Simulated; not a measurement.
Structure search for Ti₂Te₂Mo

Computed with DFT PBE, scalar-relativistic, plane waves, PAW. All cells share a 420 eV cutoff and Γ-centred k meshes spaced at most about 0.3 Å⁻¹ (about 0.25 or finer for metals, 2π included). No spin polarisation.

Formation energies are uncorrected and refer to the elements' standard structures at the same level.

All energies are static (0 K, no zero-point motion). Larger cells and other orderings weren't all tried, so the list isn't exhaustive. These runs have no spin–orbit coupling, which can matter for Te. The reference form of Te is held partly by dispersion forces, which this level lacks.

Invented guesses were relaxed alike, and ends that match in structure were merged. ΔE counts from the first row. Coordination counts Te atoms around Mo and Ti (those within 1.25 times the shortest such distance or 1.15 times the sum of covalent radii, 1.27 where that leaves under three; a plus sign parts nearer from farther groups; the shortest distance is added where it exceeds 1.18 times the sum of covalent radii). The ends were matched against large subsets of the Crystallography Open Database and the Materials Project, so a missing match doesn't prove that a structure is unreported.

| # | reached from | type and space group | atoms | Å³/atom | coordination | ΔE (meV/atom) | gap on mesh (eV) | in databases |
| --- | --- | --- | --- | --- | --- | --- | --- | --- |
| 1 | a cell proposed by chemical analogy | I4/mmm (No. 139) | 5 | 22.4 | Ti 4, Mo 2 | 0 | 0.00 | no match |
| 2 | random cell | P4mm (No. 99) | 5 | 22.5 | Ti 4, Mo 5 | 275 | 0.00 | no match |
| 3 | a cell proposed by chemical analogy | P-3m1 (No. 164) | 5 | 23.0 | Ti 3, Mo 6+6 from 4.5 Å | 341 | 0.00 | no match |

The lowest: Space group I4/mmm (No. 139), tetragonal, a = 3.461 Å, c = 18.712 Å. Around Ti lie 4 Mo at 2.84 Å, 4 Te at 2.84 Å, 1 Ti at 2.87 Å and 4 Ti at 3.46 Å; around Te lie 4 Ti at 2.84 Å, 1 Mo at 2.88 Å and 4 Te at 3.46 Å; around Mo lie 8 Ti at 2.84 Å, 2 Te at 2.88 Å and 4 Mo at 3.46 Å. Its energy over the elements is −0.50 eV/atom. A negative formation energy is needed for stability but isn't enough: competing phases decide. An observed structure of this formula, if there is one, may be missing.

```cif
data_structure
_symmetry_space_group_name_H-M 'P 1'
_symmetry_Int_Tables_number 1
_cell_length_a 9.6706
_cell_length_b 9.6706
_cell_length_c 9.6706
_cell_angle_alpha 159.384
_cell_angle_beta 159.384
_cell_angle_gamma 29.317
_cell_volume 112.06
loop_
_atom_site_label
_atom_site_type_symbol
_atom_site_fract_x
_atom_site_fract_y
_atom_site_fract_z
_atom_site_occupancy
Ti1 Ti 0.42334 0.42334 0.00000 1
Ti2 Ti 0.57666 0.57666 0.00000 1
Te1 Te 0.84614 0.84614 0.00000 1
Te2 Te 0.15386 0.15386 0.00000 1
Mo1 Mo 0.00000 0.00000 0.00000 1
```

The second: Space group P4mm (No. 99), tetragonal, a = 4.129 Å, c = 6.594 Å. Ti is surrounded by 2 Mo at 2.68 Å, 4 Te at 2.85–2.89 Å and 4 Ti at 2.92 Å; Te on its first site has 4 Ti at 2.85 Å and 1 Mo at 2.93 Å; around Te on its second site lie 4 Ti at 2.89 Å and 4 Mo at 2.94 Å; Mo has 4 Ti at 2.68 Å and 5 Te at 2.93–2.94 Å. Counting Te atoms around Mo and Ti, the first has Ti 4, Mo 2 and the second has Ti 4, Mo 5. Cells relaxed within their symmetry can be saddle points.

```cif
data_structure
_symmetry_space_group_name_H-M 'P 1'
_symmetry_Int_Tables_number 1
_cell_length_a 4.1288
_cell_length_b 4.1288
_cell_length_c 6.5944
_cell_angle_alpha 90.000
_cell_angle_beta 90.000
_cell_angle_gamma 90.000
_cell_volume 112.41
loop_
_atom_site_label
_atom_site_type_symbol
_atom_site_fract_x
_atom_site_fract_y
_atom_site_fract_z
_atom_site_occupancy
Ti1 Ti 0.50000 0.00000 0.87015 1
Ti2 Ti 0.00000 0.50000 0.87015 1
Te1 Te 0.50000 0.50000 0.57264 1
Te2 Te 0.00000 0.00000 0.17578 1
Mo1 Mo 0.50000 0.50000 0.12857 1
```

Some candidate types were left out of the draw beforehand, so a known form may be missing.
